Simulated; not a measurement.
**Energy ranking of Li3ZrN2 structures**

These are results of DFT PBE, scalar-relativistic, plane waves, PAW, not measurements. Settings: cutoff 420 eV, Γ-centred meshes spaced at most about 0.3 Å⁻¹, and about 0.25 Å⁻¹ or finer for metals (2π included), Gaussian smearing. No spin polarisation.

Energies over the elements count from the elements' standard structures at the same level (N₂ as a molecule), with no fitted energy shifts.

These are static total energies at zero pressure. Only the structures computed here compete, so a lower one can exist. For metals, differences of a few meV/atom aren't resolved.

Invented guesses were relaxed alike, and ends that match in structure were merged. ΔE counts from the first row. Coordination counts N atoms around Li and Zr (those within 1.25 times the shortest such distance or 1.15 times the sum of covalent radii, 1.27 where that leaves under three; a plus sign parts nearer from farther groups; the shortest distance is added where it exceeds 1.18 times the sum of covalent radii; a slash parts the counts of unlike sites). The ends were matched against large subsets of the Crystallography Open Database and the Materials Project, so a missing match doesn't prove that a structure is unreported.

```csv
#,reached from,type and space group,atoms,Å³/atom,coordination,ΔE (meV/atom),gap on mesh (eV),in databases
1,Dy2CuAg3 type (P4mm),P4mm (No. 99),6,14.6,"Li 1/5, Zr 1+4",0,0.00,no match
2,"Ce2Ga3Cu type (P3m1), changed on relaxing",P-6m2 (No. 187),6,14.6,"Li 3/6 from 4.1 Å, Zr 6",17,0.00,no match
3,a cell proposed by chemical analogy,P-3m1 (No. 164),6,9.1,"Li 3+1/6 from 2.4 Å, Zr 6",37,0.00,no match
4,Mn3CoAs2 type (P-4m2),P-4m2 (No. 115),6,12.7,"Li 1+1/4, Zr 4",38,0.00,no match
5,Cu2GeS3 type (Imm2),Imm2 (No. 44),6,13.3,"Li 2/3, Zr 4",74,0.00,no match
6,a cell proposed by chemical analogy,P-4m2 (No. 115),6,11.4,"Li 4, Zr 4",78,0.00,no match
7,Fe2SbTe3 type (Pm),Pm (No. 6),6,13.3,"Li 1+2/3, Zr 3",98,0.00,no match
8,random cell,R-3m (No. 166),6,14.7,"Li 2, Zr 2",643,0.00,no match
9,random cell,I4/mmm (No. 139),6,12.6,"Li 2/4, Zr 2",655,0.00,no match
10,NdB2Rh3 type (P6/mmm),P6/mmm (No. 191),6,9.5,"Li 4, Zr 6",656,0.00,no match
11,random cell,P-6m2 (No. 187),6,14.4,"Li 3/6 from 2.9 Å, Zr 2",763,0.00,no match
12,Zr2VNi3 type (R-3m),R-3m (No. 166),6,9.5,"Li 4, Zr 6",881,0.00,no match
```

The lowest: Space group P4mm (No. 99), tetragonal, a = 3.182 Å, c = 8.647 Å. Li on its first site is surrounded by 1 N at 1.95 Å, 4 Li at 3.18 Å, 4 Zr at 3.25 Å and 4 Li at 3.39 Å; Li on its second site is surrounded by 5 N at 2.25–2.27 Å, 4 Zr at 2.93 Å, 4 Li at 2.94 Å and 4 Li at 3.18 Å; around Li on its third site lie 1 N at 1.85 Å, 4 Li at 2.94 Å, 4 Li at 3.18 Å and 4 Li at 3.39 Å; Zr has 1 N at 1.91 Å, 4 N at 2.29 Å, 4 Li at 2.93 Å, 4 Zr at 3.18 Å and 4 Li at 3.25 Å; around N on its first site lie 1 Li at 1.95 Å, 1 Li at 2.27 Å and 4 Zr at 2.29 Å; 1 more site not described. Its energy over the elements is −0.72 eV/atom. A negative formation energy is needed for stability but isn't enough: competing phases decide. An observed structure of this formula, if there is one, may be missing.

```cif
data_structure
_symmetry_space_group_name_H-M 'P4mm'
_symmetry_Int_Tables_number 99
_cell_length_a 3.1823
_cell_length_b 3.1823
_cell_length_c 8.6470
_cell_angle_alpha 90.000
_cell_angle_beta 90.000
_cell_angle_gamma 90.000
_cell_volume 87.57
loop_
_atom_site_label
_atom_site_type_symbol
_atom_site_symmetry_multiplicity
_atom_site_Wyckoff_symbol
_atom_site_fract_x
_atom_site_fract_y
_atom_site_fract_z
_atom_site_occupancy
Li1 Li 1 a 0.00000 0.00000 0.88590 1
Li2 Li 1 a 0.00000 0.00000 0.37423 1
Li3 Li 1 b 0.50000 0.50000 0.59259 1
Zr1 Zr 1 b 0.50000 0.50000 0.15741 1
N1 N 1 a 0.00000 0.00000 0.11121 1
N2 N 1 b 0.50000 0.50000 0.37866 1
```

The second: Space group P-6m2 (No. 187), hexagonal, a = 3.181 Å, c = 9.968 Å. Around Li on a site of symmetry 3m lie 3 N at 2.06 Å, 3 Zr at 2.89 Å and 9 Li at 3.18–3.31 Å; Li on a site of symmetry -6m2 is surrounded by 12 Li at 3.18–3.31 Å; Zr is surrounded by 6 N at 2.25 Å, 6 Li at 2.89 Å and 6 Zr at 3.18 Å; N has 3 Li at 2.06 Å, 3 Zr at 2.25 Å and 1 N at 2.60 Å. Counting N atoms around Li and Zr, the first has Li 1/5, Zr 1+4 and the second has Li 3/6 from 4.1 Å, Zr 6. Cells relaxed within their symmetry can be saddle points.

```cif
data_structure
_symmetry_space_group_name_H-M 'P-6m2'
_symmetry_Int_Tables_number 187
_cell_length_a 3.1814
_cell_length_b 3.1814
_cell_length_c 9.9676
_cell_angle_alpha 90.000
_cell_angle_beta 90.000
_cell_angle_gamma 120.000
_cell_volume 87.37
loop_
_atom_site_label
_atom_site_type_symbol
_atom_site_symmetry_multiplicity
_atom_site_Wyckoff_symbol
_atom_site_fract_x
_atom_site_fract_y
_atom_site_fract_z
_atom_site_occupancy
Li1 Li 2 i 0.66667 0.33333 0.27582 1
Li2 Li 1 a 0.00000 0.00000 0.00000 1
Zr1 Zr 1 b 0.00000 0.00000 0.50000 1
N1 N 2 h 0.33333 0.66667 0.63030 1
```

Some types were kept out of the candidates beforehand, so the set may lack a known form.
